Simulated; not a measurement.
Elements on the sites of an ideal rock salt lattice, at a guessed lattice constant:

```
N V Nb
1.0
    -4.36870   -4.36870    0.00000
     0.00000    4.36870    4.36870
    -4.36870    4.36870   -4.36870
N V Nb
12 6 6
Direct
  0.16667 0.33333 0.83333
  0.66667 0.33333 0.83333
  0.50000 0.50000 0.50000
  0.00000 0.50000 0.50000
  0.33333 0.66667 0.16667
  0.83333 0.66667 0.16667
  0.16667 0.83333 0.83333
  0.66667 0.83333 0.83333
  0.50000 0.00000 0.50000
  0.00000 0.00000 0.50000
  0.33333 0.16667 0.16667
  0.83333 0.16667 0.16667
  0.00000 0.00000 0.00000
  0.66667 0.33333 0.33333
  0.00000 0.50000 0.00000
  0.33333 0.66667 0.66667
  0.66667 0.83333 0.33333
  0.16667 0.83333 0.33333
  0.50000 0.00000 0.00000
  0.83333 0.16667 0.66667
  0.33333 0.16667 0.66667
  0.16667 0.33333 0.33333
  0.50000 0.50000 0.00000
  0.83333 0.66667 0.66667
```

Cell and atoms were relaxed without symmetry on coarser meshes and computed once more. Theory: DFT PBE, scalar-relativistic, plane waves, PAW.

Settings: cutoff 420 eV, Γ-centred mesh 6×6×5 on the computed 24-atom cell, Gaussian smearing of 0.10 eV; no spin polarisation.

The relaxation ran on 3×3×2 (shifted) and then 4×4×3 k points with a smearing of 0.1 eV, from sites shaken by 0.02 Å.

What does the relaxation give?

A volume of 9.88 Å³/atom and no gap on the mesh. It lies 0.96 eV/atom below the elements' standard states (static lattices, no corrections for gases). The atoms leave their sites by 0.15 Å (root mean square) and 0.28 Å at most, and the cell stretches by up to 1.4 % at fixed volume.

```xyz
24
Lattice="-4.2508 -4.3277 0.0472 -0.0045 4.2849 4.2833 -4.2190 4.3417 -4.3357" Properties=species:S:1:pos:R:3 pbc="T T T"
N    -4.2138    4.4726   -2.2723
N    -6.4392    2.1539   -2.1660
N    -4.2163    2.0671    0.1469
N    -2.1348    4.3360    0.0888
N    -2.1555    2.1574    2.1384
N    -4.2323    0.0599    2.0989
N    -4.2254    6.3893   -0.0010
N    -6.3539    4.3258    0.0301
N    -4.1276    4.3285    2.0771
N    -6.2926    2.0343    2.1737
N    -2.1417    0.0288   -0.0298
N    -4.2490   -2.2223    0.1048
V    -0.0535    4.1407    4.1028
V    -4.2982   -0.1383   -0.1499
V    -0.0700    2.3370    2.3118
V    -4.2351    4.1333   -0.2010
V    -4.2922    2.3559    2.3183
V    -1.9338    4.1851    2.1933
Nb   -2.1510    2.1661    4.2700
Nb   -6.3391   -0.0131   -2.0824
Nb   -4.2134    2.2371   -2.0750
Nb   -2.1050    2.1983   -0.0068
Nb   -6.3166    4.3074   -2.1288
Nb   -6.3269    2.1514    0.0117
```

The final mesh leaves forces up to 0.13 eV/Å and stresses up to 0.7 GPa: the relaxation ran on a coarser mesh, so the cell's shape, its bonds and its energy belong partly to that mesh.

Cost: 2 runs of about 25 core-minutes in all (earlier runs that led there not counted), on Arm Neoverse V2 (shared hosts).